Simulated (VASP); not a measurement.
Crystal: Te2Br.

```
Te Br
1.0
     0.00000    3.75720    3.75720
     3.75720    0.00000    3.75720
     3.75720    3.75720    0.00000
Te Br
2 1
Cartesian
  1.8786 1.8786 1.8786
  5.6358 5.6358 5.6358
  0.0000 0.0000 0.0000
```

The cell was built by a generator and needn't be a form met in nature.

| Property | Result |
| --- | --- |
| Program | VASP 6.6.1 |
| Task | relaxation of cell and atoms |
| Functional | revTPSS |
| Potentials or basis | VASP PAW PBE potentials, release 64 (Te, Br) |
| Cutoff | 600 eV |
| k mesh | 6 × 6 × 6 |
| Occupations | gaussian, width 0.05 eV |
| Spin | no spin polarisation |

At the start: pressure -3.0 GPa; volume 35.36 Å³/atom.

Question: How do energy, volume and symmetry change on relaxing?

Answer: Over 3 steps the energy falls by 37.3 meV/atom and the volume is 31.73 Å³/atom (-10.3 %); space group Fm-3m (No. 225, to 0.05 Å).

Step by step:
```csv
step,energy change (eV),largest force (eV/Å),pressure (GPa),volume (Å³)
1,0.0000,0.0000,-2.97,106.08
2,-0.1102,0.0000,-0.42,96.34
3,-0.1119,0.0000,-0.02,95.19
```

Final structure:
```
CELL_PARAMETERS angstrom
0.00000 3.62402 3.62402
3.62402 0.00000 3.62402
3.62402 3.62402 0.00000
ATOMIC_POSITIONS crystal
Te 0.25000 0.25000 0.25000
Te 0.75000 0.75000 0.75000
Br 0.00000 0.00000 0.00000
```

Caveat: the PAW data sets were made with another functional, which shifts forces and pressure a little; an odd number of electrons without spin polarisation forces a metal; a magnetic or distorted state may lie lower.

The revTPSS cell relaxation behind this (3 atoms in its input) took 6.8 min on one MPI rank of AMD EPYC 7R13 (Zen 3). The command was `mpirun -np 1 vasp_std > vasp.out`. The host was shared with other jobs, which can slow a run.
